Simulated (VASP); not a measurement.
# Al2O3 in VASP: notebook

One slab, Al2O3, is run at these levels: PBE, LDA; tasks: relaxation of the atoms.

Program: VASP 6.6.1. These are calculated values, not measurements. Logs are shortened: lines on timing, memory, paths and dates and some standing lists are left out, and cuts for length are marked.

### 1 The slab as given

The cell holds a slab with vacuum, 30 atoms: a = 4.759 Å, b = 4.759 Å, c = 23.991 Å, α = 90.00°, β = 90.00°, γ = 120.00°.

### 2 Relaxation of the atoms, PBE

The input, INCAR:

```
PREC     = Accurate       # precision mode
ENCUT    = 450            # plane-wave cutoff, eV
EDIFF    = 1E-6           # SCF threshold, eV
ISMEAR   = -1             # smearing method
SIGMA    = 0.05           # smearing width, eV
LREAL    = F              # projectors in reciprocal space
LASPH    = T              # aspherical terms in the spheres
NELM     = 80             # most SCF steps
ALGO     = Normal         # electronic algorithm
ISIF     = 2              # what is computed and relaxed
LWAVE    = F              # write WAVECAR
LCHARG   = F              # write CHGCAR
GGA      = PE             # functional
IBRION   = 2              # ionic algorithm
NSW      = 60             # ionic steps
EDIFFG   = -0.005         # ionic threshold
```

The input, KPOINTS:

```
regular mesh
0
Gamma
  3 3 1
```

The input, POSCAR:

```
Al2O3
1.0
    4.7590000000      0.0000000000      0.0000000000
   -2.3795000000      4.1214148966      0.0000000000
    0.0000000000      0.0000000000     23.9910000000
Al O
12 18
Direct
    0.0000000000      0.0000000000      0.3296962983
    0.0000000000      0.0000000000      0.7605528229
    0.6666666667      0.3333333333      0.5101945407
    0.6666666667      0.3333333333      0.3995563381
    0.3333333333      0.6666666667      0.6906927831
    0.3333333333      0.6666666667      0.5800545805
    0.0000000000      0.0000000000      0.4898054593
    0.0000000000      0.0000000000      0.6004436619
    0.6666666667      0.3333333333      0.6703037017
    0.6666666667      0.3333333333      0.2394471771
    0.3333333333      0.6666666667      0.3093072169
    0.3333333333      0.6666666667      0.4199454195
    0.3062400000      0.0000000000      0.2743771970
    0.0000000000      0.3062400000      0.2743771970
    0.6937600000      0.6937600000      0.2743771970
    0.9729066667      0.3333333333      0.4548754394
    0.6666666667      0.6395733333      0.4548754394
    0.3604266667      0.0270933333      0.4548754394
    0.6395733333      0.6666666667      0.6353736818
    0.3333333333      0.9729066667      0.6353736818
    0.0270933333      0.3604266667      0.6353736818
    0.6937600000      0.0000000000      0.5451245606
    0.0000000000      0.6937600000      0.5451245606
    0.3062400000      0.3062400000      0.5451245606
    0.3604266667      0.3333333333      0.7256228030
    0.6666666667      0.0270933333      0.7256228030
    0.9729066667      0.6395733333      0.7256228030
    0.0270933333      0.6666666667      0.3646263182
    0.3333333333      0.3604266667      0.3646263182
    0.6395733333      0.9729066667      0.3646263182
```

Potentials or basis: VASP PAW PBE potentials, release 64 (Al, O).

Command:

```
$ cat potpaw_PBE.64/Al/POTCAR potpaw_PBE.64/O/POTCAR > POTCAR
$ mpirun -np 1 vasp_std > vasp.out
```

OUTCAR:

```text
PREC = Accurate
   ENCUT = 450
   EDIFF = 1E-6
   ISMEAR = -1
   LREAL = F
   LASPH = T
   NELM = 80
   ISIF = 2
   GGA = PE
   IBRION = 2
   NSW = 60
   EDIFFG = -0.005

 ion  position               nearest neighbor table
   1  0.000  0.000  0.330-  28 1.85  29 1.85  30 1.85  15 1.97  14 1.97  13 1.97  11 2.79  11 2.79
                            11 2.79   4 3.22   4 3.22   4 3.22
   2  0.000  0.000  0.761-  26 1.85  25 1.85  27 1.85   5 3.22   5 3.22   5 3.22
   3  0.667  0.333  0.510-  22 1.85  23 1.85  24 1.85  18 1.97  17 1.97  16 1.97   4 2.65   7 2.79
                             7 2.79   7 2.79   6 3.22   6 3.22   6 3.22
   4  0.667  0.333  0.400-  30 1.85  28 1.85  29 1.85  18 1.97  17 1.97  16 1.97   3 2.65  12 2.79
                            12 2.79  12 2.79   1 3.22   1 3.22   1 3.22
   5  0.333  0.667  0.691-  27 1.85  26 1.85  25 1.85  20 1.97  21 1.97  19 1.97   6 2.65   9 2.79
                             9 2.79   9 2.79   2 3.22   2 3.22   2 3.22
   6  0.333  0.667  0.580-  23 1.85  22 1.85  24 1.85  20 1.97  21 1.97  19 1.97   5 2.65   8 2.79
                             8 2.79   8 2.79   3 3.22   3 3.22   3 3.22
   7  0.000  0.000  0.490-  16 1.85  17 1.85  18 1.85  23 1.97  24 1.97  22 1.97   8 2.65   3 2.79
                             3 2.79   3 2.79  12 3.22  12 3.22  12 3.22
   8  0.000  0.000  0.600-  20 1.85  19 1.85  21 1.85  23 1.97  24 1.97  22 1.97   7 2.65   6 2.79
                             6 2.79   6 2.79   9 3.22   9 3.22   9 3.22
   9  0.667  0.333  0.670-  21 1.85  20 1.85  19 1.85  26 1.97  27 1.97  25 1.97   5 2.79   5 2.79
                             5 2.79   8 3.22   8 3.22   8 3.22
  10  0.667  0.333  0.239-  14 1.85  13 1.85  15 1.85  11 3.22  11 3.22  11 3.22
  11  0.333  0.667  0.309-  13 1.85  14 1.85  15 1.85  30 1.97  29 1.97  28 1.97  12 2.65   1 2.79
                             1 2.79   1 2.79  10 3.22  10 3.22  10 3.22
  12  0.333  0.667  0.420-  18 1.85  16 1.85  17 1.85  30 1.97  29 1.97  28 1.97  11 2.65   4 2.79
                             4 2.79   4 2.79   7 3.22   7 3.22   7 3.22
  13  0.306  0.000  0.274-  11 1.85  10 1.85   1 1.97
  14  0.000  0.306  0.274-  10 1.85  11 1.85   1 1.97
  15  0.694  0.694  0.274-  10 1.85  11 1.85   1 1.97
  16  0.973  0.333  0.455-   7 1.85  12 1.85   3 1.97   4 1.97
  17  0.667  0.640  0.455-   7 1.85  12 1.85   3 1.97   4 1.97
  18  0.360  0.027  0.455-  12 1.85   7 1.85   3 1.97   4 1.97
  19  0.640  0.667  0.635-   8 1.85   9 1.85   5 1.97   6 1.97
  20  0.333  0.973  0.635-   8 1.85   9 1.85   5 1.97   6 1.97
  21  0.027  0.360  0.635-   9 1.85   8 1.85   5 1.97   6 1.97
  22  0.694  0.000  0.545-   3 1.85   6 1.85   7 1.97   8 1.97
  23  0.000  0.694  0.545-   6 1.85   3 1.85   7 1.97   8 1.97
  24  0.306  0.306  0.545-   6 1.85   3 1.85   7 1.97   8 1.97
  25  0.360  0.333  0.726-   2 1.85   5 1.85   9 1.97
  26  0.667  0.027  0.726-   2 1.85   5 1.85   9 1.97
  27  0.973  0.640  0.726-   5 1.85   2 1.85   9 1.97
  28  0.027  0.667  0.365-   1 1.85   4 1.85  11 1.97  12 1.97
  29  0.333  0.360  0.365-   1 1.85   4 1.85  11 1.97  12 1.97
  30  0.640  0.973  0.365-   4 1.85   1 1.85  11 1.97  12 1.97

  LATTYP: Found a hexagonal cell.
 ALAT       =     4.7590000000
 C/A-ratio  =     5.0411851229

  Lattice vectors:

 A1 = (   4.7590000000,   0.0000000000,   0.0000000000)
 A2 = (  -2.3795000000,   4.1214148966,   0.0000000000)
 A3 = (   0.0000000000,   0.0000000000,  23.9910000000)

Analysis of symmetry for initial positions (statically):
=====================================================================
 Subroutine PRICEL returns:
 Original cell was already a primitive cell.

 Routine SETGRP: Setting up the symmetry group for a
 hexagonal supercell.

 Subroutine GETGRP returns: Found  6 space group operations
 (whereof  3 operations were pure point group operations)
 out of a pool of 24 trial point group operations.

The static configuration has the point symmetry C_3 .
 The point group associated with its full space group is S_6 .

Analysis of symmetry for dynamics (positions and initial velocities):
=====================================================================
 Subroutine PRICEL returns:
 Original cell was already a primitive cell.

 Routine SETGRP: Setting up the symmetry group for a
 hexagonal supercell.

 Subroutine GETGRP returns: Found  6 space group operations
 (whereof  3 operations were pure point group operations)
 out of a pool of 24 trial point group operations.

The dynamic configuration has the point symmetry C_3 .
 The point group associated with its full space group is S_6 .

 Subroutine INISYM returns: Found  6 space group operations
 (whereof  3 operations are pure point group operations),
 and found     1 'primitive' translations

----------------------------------------------------------------------------------------

                                     Primitive cell

[... 94 lines left out ...]
[... 29 lines left out ...]
   NELM   =     80;   NELMIN=  2; NELMDL= -5     # of ELM steps
   EDIFF  = 0.1E-05   stopping-criterion for ELM
   LREAL  =      F    real-space projection
   EDIFFG = -.5E-02   stopping-criterion for IOM
   NSW    =     60    number of steps for IOM
   IBRION =      2    ionic relax: 0-MD 1-quasi-New 2-CG
   NFREE  =      1    steps in history (QN), initial steepest desc. (CG)
   ISIF   =      2    stress and relaxation
   ISYM   =      2    0-nonsym 1-usesym 2-fastsym
   POTIM  = 0.5000    time-step for ionic-motion
   TEBEG  =    0.0;   TEEND  =   0.0 temperature during run
   PSTRESS=    0.0 pullay stress
   NELECT =     144.0000    total number of electrons
   NUPDOWN=      -1.0000    fix difference up-down
   EMIN   =  10.00;   EMAX   =-10.00  energy-range for DOS
   EFERMI =   0.00;   METHOD = LEGACY
   ISMEAR =    -1;   SIGMA  =   0.05  broadening in eV -4-tet -1-fermi 0-gaus
   EFERMI_NEDOS =   21; number of points for ismear=-14 and -15
   IALGO  =     38    algorithm
   IMIX   =      4    mixing-type and parameters
     AMIX     =   0.40;   BMIX     =  1.00
     AMIX_MAG =   1.60;   BMIX_MAG =  1.00
  volume/ion in A,a.u.               =      15.69       105.85
  Fermi-wavevector in a.u.,A,eV,Ry     =   1.103212  2.084768 16.559325  1.217076
  Thomas-Fermi vector in A             =   2.239666
   LORBIT       =      0    0 simple, 1 ext, 2 COOP (PROOUT), +10 PAW based schemes
   GGA     = PE    functional components
   LHFCALC =     F    Hartree Fock is set to
   AEXX    =    0.0000 exact exchange contribution
   IVDW    =     0    specifies the selected vdW correction
   LEPSILON=     F    determine dielectric tensor
   LRPA    =     F    only Hartree local field effects (RPA)
 conjugate gradient relaxation of ions
 non-spin polarized calculation
  energy-cutoff  :      450.00
  volume of cell :      470.55
 maximum number of plane-waves:     10230
 NGX is ok and might be reduce to    36
   NGX = 17   NGY = 17   NGZ = 83

--------------------------------------- Ionic step        1  -------------------------------------------

 number of electron     143.9999939 magnetization

 Free energy of the ion-electron system (eV)
  ---------------------------------------------------
  ext. energy  EPLUGINS =         0.00000000
  ---------------------------------------------------
  free energy    TOTEN  =      -215.88175623 eV

  energy without entropy =     -215.87576602  energy(sigma->0) =     -215.87876112

------------------------ aborting loop because EDIFF is reached ----------------------------------------

  FORCE on cell =-STRESS in cart. coord.  units (eV):
  Direction    XX          YY          ZZ          XY          YZ          ZX
  --------------------------------------------------------------------------------------
  -------------------------------------------------------------------------------------
  Total        7.0162882      7.0162882    -10.4092832     -0.0000004      0.0000000      0.0000000
  in kB       23.8895304     23.8895304    -35.4422281     -0.0000012      0.0000000      0.0000000
  external PRESSURE =       4.1122776 kB  Pullay stress =       0.0000000 kB
[... 173 lines left out ...]
  FREE ENERGIE OF THE ION-ELECTRON SYSTEM (eV)
  ---------------------------------------------------
  free  energy   TOTEN  =      -218.9356203112 eV

  energy  without entropy=     -218.9356203111  energy(sigma->0) =     -218.93562031

[... ionic steps 4 to 20 ...]

--------------------------------------- Ionic step       21  -------------------------------------------

 number of electron     143.9999974 magnetization

------------------------ aborting loop because EDIFF is reached ----------------------------------------
[... 123 lines left out ...]
--------------------------------------- Ionic step       23  -------------------------------------------

 number of electron     143.9999975 magnetization

 Free energy of the ion-electron system (eV)
  ---------------------------------------------------
  ext. energy  EPLUGINS =         0.00000000
  ---------------------------------------------------
  free energy    TOTEN  =      -220.35908274 eV

  energy without entropy =     -220.35908274  energy(sigma->0) =     -220.35908274

 E-fermi :   1.5969     XC(G=0):  -6.9325

 val. band max:        0.4318447193   @ k =   0.0000   0.0000   0.0000
 cond. band min:       5.0388006717   @ k =   0.0000   0.0000   0.0000
 fundamental gap:      4.6069559524
 Fermi energy:         1.5969279859

 k-point     1 :       0.0000    0.0000    0.0000
  band No.  band energies     occupation
      1     -18.6802      2.00000
      2     -18.3512      2.00000
      3     -17.9683      2.00000
      4     -17.4095      2.00000
      5     -16.7873      2.00000
      6     -16.5686      2.00000
[... 250 lines left out ...]
     83       9.6644      0.00000
     84       9.8590      0.00000
 [bands above 84 left out]

------------------------ aborting loop because EDIFF is reached ----------------------------------------

  FORCE on cell =-STRESS in cart. coord.  units (eV):
  Direction    XX          YY          ZZ          XY          YZ          ZX
  --------------------------------------------------------------------------------------
  -------------------------------------------------------------------------------------
  Total       17.4087232     17.4087232     -2.5825131     -0.0000003      0.0000000      0.0000000
  in kB       59.2743925     59.2743925     -8.7931144     -0.0000012      0.0000000      0.0000000
  external PRESSURE =      36.5852235 kB  Pullay stress =       0.0000000 kB
[... 45 lines left out ...]
  FREE ENERGIE OF THE ION-ELECTRON SYSTEM (eV)
  ---------------------------------------------------
  free  energy   TOTEN  =      -220.3590827384 eV

  energy  without entropy=     -220.3590827383  energy(sigma->0) =     -220.35908274

 reached required accuracy - stopping structural energy minimisation
```

It took 46 min on 1 thread of Intel Xeon Platinum 8488C (Sapphire Rapids), shared host; peak memory 0.55 GiB.

Results:

```
Free energy                  : -220.3591 eV
Energy gained by relaxing    : 149.2 meV/atom
Ionic steps                  : 23
Largest force after relaxing : 0.005 eV/Å
Band gap on the k mesh       : 4.61 eV, direct
```

Forces in eV/Å, atoms in the order of the input:
```
Al   0.000  0.000 -0.004
Al   0.000  0.000 -0.005
Al   0.000  0.000  0.001
Al   0.000  0.000  0.002
Al   0.000  0.000  0.001
Al   0.000  0.000 -0.001
Al   0.000  0.000 -0.001
Al   0.000  0.000 -0.002
Al   0.000  0.000  0.004
Al   0.000  0.000  0.005
Al   0.000  0.000 -0.001
Al   0.000  0.000  0.001
O    0.002  0.003  0.002
O   -0.003  0.000  0.002
O    0.002 -0.003  0.002
O    0.001 -0.001  0.001
O    0.001  0.001  0.001
O   -0.001  0.000  0.001
O    0.000  0.000 -0.001
O    0.000  0.000 -0.001
O    0.000  0.000 -0.001
O   -0.001  0.001 -0.001
O   -0.001 -0.001 -0.001
O    0.001  0.000 -0.001
O   -0.002 -0.003 -0.002
O    0.003  0.000 -0.002
O   -0.002  0.003 -0.002
O    0.000  0.000  0.001
O    0.000  0.000  0.001
O    0.000  0.000  0.001
```

The path:
| step | energy change (eV) | largest force (eV/Å) | pressure (GPa) |
| --- | --- | --- | --- |
| 1 | 0.0000 | 6.3978 | 0.41 |
| 2 | -3.0240 | 2.6747 | 3.67 |
| 3 | -3.0539 | 2.1700 | 3.25 |
| 4 | -4.1248 | 1.0909 | 3.16 |
| 5 | -4.1550 | 1.1323 | 3.17 |
| 6 | -4.3698 | 0.9003 | 3.05 |
| 7 | -4.3963 | 0.5982 | 3.07 |
| 8 | -4.4587 | 0.2480 | 3.48 |
| 9 | -4.4607 | 0.2097 | 3.41 |
| 10 | -4.4723 | 0.1690 | 3.57 |
| 11 | -4.4726 | 0.1856 | 3.60 |
| 12 | -4.4749 | 0.1090 | 3.65 |
| 13 | -4.4753 | 0.0673 | 3.63 |
| 14 | -4.4767 | 0.0422 | 3.63 |
| 15 | -4.4768 | 0.0414 | 3.64 |
| 16 | -4.4768 | 0.0419 | 3.64 |
| 17 | -4.4772 | 0.0188 | 3.65 |
| 18 | -4.4772 | 0.0187 | 3.66 |
| 19 | -4.4773 | 0.0249 | 3.66 |
| 20 | -4.4773 | 0.0059 | 3.66 |
| 21 | -4.4773 | 0.0063 | 3.66 |
| 22 | -4.4773 | 0.0054 | 3.66 |
| 23 | -4.4773 | 0.0045 | 3.66 |

Final structure:
```xyz
30
Lattice="4.7590 0.0000 0.0000 -2.3795 4.1214 0.0000 0.0000 0.0000 23.9910" Properties=species:S:1:pos:R:3 pbc="T T T"
Al    0.0000    0.0000    7.6633
Al    0.0000    0.0000   17.6333
Al    2.3795    1.3738   12.2503
Al    2.3795    1.3738    9.5796
Al    0.0000    2.7476   16.5917
Al    0.0000    2.7476   13.9617
Al    0.0000    0.0000   11.7407
Al    0.0000    0.0000   14.4114
Al    2.3795    1.3738   16.3277
Al    2.3795    1.3738    6.3577
Al    0.0000    2.7476    7.3993
Al    0.0000    2.7476   10.0293
O    -0.8801    4.0512    6.5002
O    -0.6889    1.3336    6.5002
O     1.5690    2.8580    6.5002
O     3.8400    1.3790   10.8974
O     1.6448    2.6361   10.8974
O     1.6537    0.1064   10.8974
O     1.4829    2.7489   15.3068
O    -0.7426    4.0312   15.3068
O    -0.7404    1.4627   15.3068
O     0.9190    4.1163   13.0936
O    -1.6448    2.8591   13.0936
O     0.7258    1.2674   13.0936
O     0.8801    1.4440   17.4908
O     3.0684    0.0402   17.4908
O     3.1900    2.6372   17.4908
O    -1.4829    2.7463    8.6842
O     0.7426    1.4640    8.6842
O     0.7404    4.0325    8.6842
```

Caveat: the k mesh is coarse (spacing up to 0.51 Å⁻¹), so the values aren't converged; the cutoff is under 1.25 times the usual one of these potentials, so pressure, stress and relaxed cells hold a basis-set (Pulay) error. A hybrid or GW would open this gap; PBE tends to underestimate it.

### 3 Relaxation of the atoms, LDA

The input, INCAR:

```
  ALGO = Normal
  EDIFF = 1E-6
  EDIFFG = -0.01
  ENCUT = 450
  GGA = CA
  IBRION = 2
  ISIF = 2
  ISMEAR = -1
  LASPH = T
  LCHARG = F
  LREAL = F
  LWAVE = F
  NELM = 80
  NSW = 60
  PREC = Accurate
  SIGMA = 0.05
```

The input, KPOINTS:

```
k-points
0
Gamma
  3 3 1
```

POSCAR is that of step 2.

Potentials or basis: VASP PAW LDA potentials, release 64 (Al, O).

Command:

```
$ cat potpaw_LDA.64/Al/POTCAR potpaw_LDA.64/O/POTCAR > POTCAR
$ mpirun -np 1 vasp_std > vasp.out
```

Wall time 27 min (1 thread of Intel Xeon 6975P-C (Granite Rapids), shared host); peak memory 0.44 GiB.

Results (log left out):

```yaml
Free_energy: -244.4754 eV
Energy_gained_by_relaxing: 164.3 meV/atom
Ionic_steps: 28
Largest_force_after_relaxing: 0.009 eV/Å
Band_gap_on_the_k_mesh: 4.91 eV, direct
```

Forces on the atoms (eV/Å):
```
Al   0.000  0.000  0.004
Al   0.000  0.000  0.003
Al   0.000  0.000  0.004
Al   0.000  0.000 -0.002
Al   0.000  0.000 -0.006
Al   0.000  0.000 -0.001
Al   0.000  0.000 -0.004
Al   0.000  0.000  0.002
Al   0.000  0.000 -0.004
Al   0.000  0.000 -0.003
Al   0.000  0.000  0.006
Al   0.000  0.000  0.001
O    0.003  0.007 -0.004
O   -0.008 -0.001 -0.004
O    0.005 -0.006 -0.004
O    0.001 -0.001  0.009
O    0.001  0.001  0.009
O   -0.002  0.000  0.009
O    0.000  0.000  0.006
O    0.000  0.000  0.006
O    0.000  0.000  0.006
O   -0.001  0.001 -0.009
O   -0.001 -0.001 -0.009
O    0.002  0.000 -0.009
O   -0.003 -0.007  0.004
O    0.008  0.001  0.004
O   -0.005  0.006  0.004
O    0.000  0.000 -0.006
O    0.000  0.000 -0.006
O    0.000  0.000 -0.006
```

Step by step:
| step | energy change (eV) | largest force (eV/Å) | pressure (GPa) |
| --- | --- | --- | --- |
| 1 | 0.0000 | 6.9134 | -5.59 |
| 2 | -3.3086 | 2.6863 | -1.91 |
| 3 | -3.3295 | 2.2651 | -2.28 |
| 4 | -4.4498 | 1.2647 | -2.14 |
| 5 | -4.4733 | 1.2936 | -2.08 |
| 6 | -4.7198 | 0.9002 | -1.87 |
| 7 | -4.7404 | 0.5161 | -1.92 |
| 8 | -4.8255 | 0.3954 | -1.27 |
| 9 | -4.8266 | 0.3050 | -1.34 |
| 10 | -4.8522 | 0.2160 | -1.00 |
| 11 | -4.8549 | 0.2741 | -0.85 |
| 12 | -4.8721 | 0.1950 | -0.64 |
| 13 | -4.8754 | 0.1952 | -0.49 |
| 14 | -4.8915 | 0.1945 | -0.34 |
| 15 | -4.9029 | 0.1949 | -0.05 |
| 16 | -4.9140 | 0.1343 | 0.18 |
| 17 | -4.9148 | 0.2081 | 0.26 |
| 18 | -4.9206 | 0.1611 | 0.49 |
| 19 | -4.9210 | 0.1533 | 0.44 |
| 20 | -4.9254 | 0.0761 | 0.50 |
| 21 | -4.9269 | 0.0823 | 0.57 |
| 22 | -4.9273 | 0.1123 | 0.65 |
| 23 | -4.9280 | 0.0403 | 0.61 |
| 24 | -4.9284 | 0.0295 | 0.64 |
| 25 | -4.9284 | 0.0306 | 0.64 |
| 26 | -4.9286 | 0.0180 | 0.63 |
| 27 | -4.9286 | 0.0236 | 0.63 |
| 28 | -4.9286 | 0.0093 | 0.62 |

Final structure:
```
Al O
1.0
     4.75900    0.00000    0.00000
    -2.37950    4.12141    0.00000
     0.00000    0.00000   23.99100
Al O
12 18
Direct
  0.00000 0.00000 0.32361
  0.00000 0.00000 0.72830
  0.66667 0.33333 0.51086
  0.66667 0.33333 0.40167
  0.33333 0.66667 0.68767
  0.33333 0.66667 0.57979
  0.00000 0.00000 0.48914
  0.00000 0.00000 0.59833
  0.66667 0.33333 0.67639
  0.66667 0.33333 0.27170
  0.33333 0.66667 0.31233
  0.33333 0.66667 0.42021
  0.30721 0.98450 0.27656
  0.01550 0.32272 0.27656
  0.67728 0.69279 0.27656
  0.97305 0.33484 0.45534
  0.66516 0.63821 0.45534
  0.36179 0.02695 0.45534
  0.64442 0.66743 0.63477
  0.33257 0.97699 0.63477
  0.02301 0.35558 0.63477
  0.69362 0.99850 0.54466
  0.00150 0.69512 0.54466
  0.30488 0.30638 0.54466
  0.35945 0.34884 0.72344
  0.65116 0.01062 0.72344
  0.98938 0.64055 0.72344
  0.02225 0.66590 0.36523
  0.33410 0.35635 0.36523
  0.64365 0.97775 0.36523
```

Levels at points of the mesh, in eV from the valence-band top:
```
           k point  band 70  band 71  band 72  band 73  band 74  band 75
(0.00, 0.00, 0.00)    -0.03     0.00     0.00     4.91     4.98     6.56
```

Caveat: the k mesh is coarse (spacing up to 0.51 Å⁻¹), so the values aren't converged; the cutoff is under 1.25 times the usual one of these potentials, so pressure, stress and relaxed cells hold a basis-set (Pulay) error. LDA gaps usually lie below the measured ones, often by a third to a half.
